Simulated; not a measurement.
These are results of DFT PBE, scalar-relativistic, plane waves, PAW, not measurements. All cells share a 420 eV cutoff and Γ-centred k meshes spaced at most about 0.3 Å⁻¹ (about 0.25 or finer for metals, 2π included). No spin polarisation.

Each guess is relaxed in cell and atoms at zero pressure, on a coarse mesh first where it starts far from rest and then on a converged one. The steps can't lower the symmetry of the start, but it can rise. Energies are static (0 K, no zero-point motion).

Two unrelaxed guesses for Si5P:

A.

```
CELL_PARAMETERS angstrom
3.18033 0.00000 0.00000
-1.59016 2.75424 0.00000
0.00000 0.00000 11.28542
ATOMIC_POSITIONS crystal
Si 0.66667 0.33333 0.82633
Si 0.00000 0.00000 0.00000
Si 0.66667 0.33333 0.17367
Si 0.00000 0.00000 0.34852
Si 0.00000 0.00000 0.65148
P 0.66667 0.33333 0.50000
```

B.

```
CELL_PARAMETERS angstrom
0.00000 3.77510 3.77510
3.77510 0.00000 3.77510
3.77510 3.77510 0.00000
ATOMIC_POSITIONS crystal
Si 0.75000 0.75000 0.75000
Si 0.37500 0.37500 0.87500
Si 0.37500 0.87500 0.37500
Si 0.87500 0.37500 0.37500
Si 0.37500 0.37500 0.37500
P 0.00000 0.00000 0.00000
```

Task: Do they relax into the same structure? If not, which is lower?

Result: No. A ends lower, by 0.33 eV/atom. A: P-6m2 at 16.5 Å³/atom → P-6m2 at 16.0 Å³/atom; B: F-43m at 17.9 Å³/atom → F-43m at 15.3 Å³/atom. Counting Si atoms around P (those within 1.25 times the shortest such distance or 1.15 times the sum of covalent radii, 1.27 where that leaves under three; the shortest distance is added where it exceeds 1.18 times the sum of covalent radii), the end of A has P 6 and the end of B has P 16 from 3.0 Å. The end of A holds Si–Si nets (shortest 2.49 Å); the end of B holds Si–Si bonds in all directions (shortest 2.53 Å). End of A. Conventional cell: a = 3.409 Å, c = 9.528 Å. Around Si on a site of symmetry 3m lie 6 Si at 2.49–2.58 Å; Si on a site of symmetry -6m2 has 6 Si at 2.49 Å; around P lie 6 Si at 2.52 Å; 1 more site not described. End of B. Conventional cell: a = 7.159 Å. Si on a site of symmetry -43m is surrounded by 12 Si at 2.97 Å and 4 P at 3.10 Å; Si on a site of symmetry 3m has 6 Si at 2.53 Å, 3 P at 2.97 Å and 3 Si at 2.97 Å; P has 16 Si at 2.97–3.10 Å.

Ends held by symmetry can be saddle points. Neither end is the lowest form computed: that has space group Amm2 (No. 38) and lies 219 meV/atom below the better end. Even the lowest of the cells shown lies +0.35 eV/atom against the elements. Some structure types and database cells were kept out of the candidates from the start, so a known form may be missing.
